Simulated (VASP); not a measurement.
# Ga₃₁N₃₂: excited state by fixed occupations

Ga₃₁N₃₂, defect, 63 atoms in the cell. PBE, excited states by fixed occupations; PAW potentials Ga_d, N (PBE set).

Electron moved: highest filled to lowest empty minority-spin level, shared evenly among levels of one energy; Spin moment (muB): 3.

## Input

INCAR.step1:
```
PREC = Accurate
ENCUT = 450
EDIFF = 1E-6
NELM = 200
ALGO = Normal
ISMEAR = 0
SIGMA = 0.01
LREAL = Auto
LASPH = T
LMAXMIX = 4
LORBIT = 11
LWAVE = T
LCHARG = F
GGA = PE
ISYM = 0
ISPIN = 2
MAGMOM = 0.0476 0.0476 0.0476 0.0476 0.0476 0.0476 0.0476 0.0476 0.0476 0.0476 0.0476 0.0476 0.0476 0.0476 0.0476 0.0476 0.0476 0.0476 0.0476 0.0476 0.0476 0.0476 0.0476 0.0476 0.0476 0.0476 0.0476 0.0476 0.0476 0.0476 0.0476 0.0476 0.0476 0.0476 0.0476 0.0476 0.0476 0.0476 0.0476 0.0476 0.0476 0.0476 0.0476 0.0476 0.0476 0.0476 0.0476 0.0476 0.0476 0.0476 0.0476 0.0476 0.0476 0.0476 0.0476 0.0476 0.0476 0.0476 0.0476 0.0476 0.0476 0.0476 0.0476
NBANDS = 306
IBRION = 2
NSW = 80
EDIFFG = -0.01
NUPDOWN = 3
```

INCAR.step2, as INCAR.step1 but for:
```
- EDIFF = 1E-6
- ALGO = Normal
- ISMEAR = 0
- NBANDS = 306
- IBRION = 2
- NSW = 80
- EDIFFG = -0.01
- NUPDOWN = 3
+ EDIFF = 1E-5
+ ALGO = All
+ ISMEAR = -2
+ NBANDS = 312
+ ISTART = 1
+ LDIAG = F
+ FERWE = 283*1 29*0
+ FERDO = 279*1 1*0 3*0.333333 29*0
```

INCAR.step3, as INCAR.step2 but for:
```
+ IBRION = 2
+ NSW = 40
+ EDIFFG = -0.03
+ POTIM = 0.2
```

INCAR.step4, as INCAR.step3 but for:
```
- EDIFF = 1E-5
- ALGO = All
- ISMEAR = -2
- LWAVE = T
- NBANDS = 312
- ISTART = 1
- LDIAG = F
- IBRION = 2
- NSW = 40
- EDIFFG = -0.03
- POTIM = 0.2
- FERWE = 283*1 29*0
- FERDO = 279*1 1*0 3*0.333333 29*0
+ EDIFF = 1E-6
+ ALGO = Normal
+ ISMEAR = 0
+ LWAVE = F
+ NBANDS = 306
+ NUPDOWN = 3
```

KPOINTS:
```
k-points
0
Gamma
  1 1 1
```

POSCAR.step1:
```
Ga31N32
1.0
    9.1000000000      0.0000000000      0.0000000000
    0.0000000000      9.1000000000      0.0000000000
    0.0000000000      0.0000000000      9.1000000000
Ga N
31 32
Direct
    0.0017076700      0.2503156800      0.2502831800
    0.2484476000      0.0015726900      0.2519858000
    0.2500314000      0.2497585100     -0.0017791800
    0.0009706800      0.0029695400      0.5007880400
    0.0013886900      0.2505957000      0.7489175600
    0.2514688700     -0.0013566800      0.7497685000
    0.2503064300      0.2509702300      0.5004571300
    0.0004250900      0.4991632000     -0.0014168900
    0.0000675600      0.7492195700      0.2485628700
    0.2486088500      0.4994614000      0.2479642000
    0.2485192700      0.7482031500      0.0002002900
    0.0004483300      0.5022056500      0.4983543600
   -0.0007468100      0.7510028700      0.7497617900
    0.2496406600      0.5018782100      0.7496281300
    0.2487294600      0.7485528100      0.5003688900
    0.5003354300     -0.0015073700     -0.0010828500
    0.5005876000      0.2506343600      0.2492931600
    0.7506837500      0.0006284100      0.2480405700
    0.7496570700      0.2504561800     -0.0006297500
    0.4976495300     -0.0003110100      0.5008264800
    0.5017367100      0.2475925500      0.7528717800
    0.7487613900      0.0010516200      0.7513562600
    0.7510802400      0.2501644200      0.4987237200
    0.5006885300      0.4992140300     -0.0027721900
    0.5031086800      0.7507781300      0.2519978900
    0.7489982200      0.5016126400      0.2517471100
    0.7517083000      0.7499767000     -0.0013213900
    0.4998051500      0.4975793700      0.4981296600
    0.5001010300      0.7489105500      0.7498192900
    0.7498802200      0.5021216800      0.7514259600
    0.7499506900      0.7513284600      0.4991431700
    0.1246297800      0.1260002500      0.1236355400
    0.1246934300      0.3735485200      0.3751290900
    0.3767939700      0.1241735200      0.3752482200
    0.3740139300      0.3737367600      0.1236419200
    0.1265986300      0.1275960800      0.6255308200
    0.1242128600      0.3757746100      0.8746326100
    0.3758806600      0.1253197700      0.8753073700
    0.3756673400      0.3743631900      0.6245556400
    0.1231085200      0.6245144300      0.1234370000
    0.1248410100      0.8739476600      0.3751112500
    0.3754980700      0.6234394300      0.3741062900
    0.3739633900      0.8758203200      0.1268751200
    0.1259357500      0.6246160200      0.6266099000
    0.1233361500      0.8766476500      0.8742788900
    0.3719447300      0.6279129700      0.8767340900
    0.3738660600      0.8751857200      0.6247642900
    0.6251123300      0.1233700100      0.1242511100
    0.6255142400      0.3752447200      0.3763178400
    0.8750876400      0.1275815600      0.3742134800
    0.8752849800      0.3728941600      0.1236229300
    0.6264599200      0.1239639500      0.6255831600
    0.6249321200      0.3738521400      0.8746173100
    0.8744349100      0.1244644300      0.8758281400
    0.8757168600      0.3743654700      0.6240031800
    0.6253102600      0.6248900900      0.1261299800
    0.6279179100      0.8759262900      0.3749618300
    0.8748109400      0.6240585800      0.3740036600
    0.8738973500      0.8745655700      0.1245306100
    0.6258172900      0.6245615400      0.6247830200
    0.6236612400      0.8768072300      0.8755571300
    0.8769657900      0.6258757000      0.8766369600
    0.8747269400      0.8757880900      0.6279730800
```

Commands (each step's output is kept before the next begins):
```
cat potpaw_PBE.64/Ga_d/POTCAR potpaw_PBE.64/N/POTCAR > POTCAR
cp INCAR.step1 INCAR
cp POSCAR.step1 POSCAR
mpirun -np 8 vasp_gam > vasp.out
cp CONTCAR POSCAR
cp INCAR.step2 INCAR
mpirun -np 8 vasp_gam > vasp.out
cp INCAR.step3 INCAR
mpirun -np 8 vasp_gam > vasp.out
cp CONTCAR POSCAR
rm WAVECAR CHG
cp INCAR.step4 INCAR
mpirun -np 8 vasp_gam > vasp.out
```

## Result

- Vertical excitation (eV): 0.91
- Zero-phonon line (eV): 0.83
- Vertical emission (eV): 0.76

Limits: The levels moved can belong to the host crystal rather than to the defect; other total spins weren't compared; the defect repeats every 9.1 Å, so neighbours still act on it.

VASP 6.6.1 took 1016 s on 8 cores (AMD EPYC 9R45 (Zen 5)), a shared host.
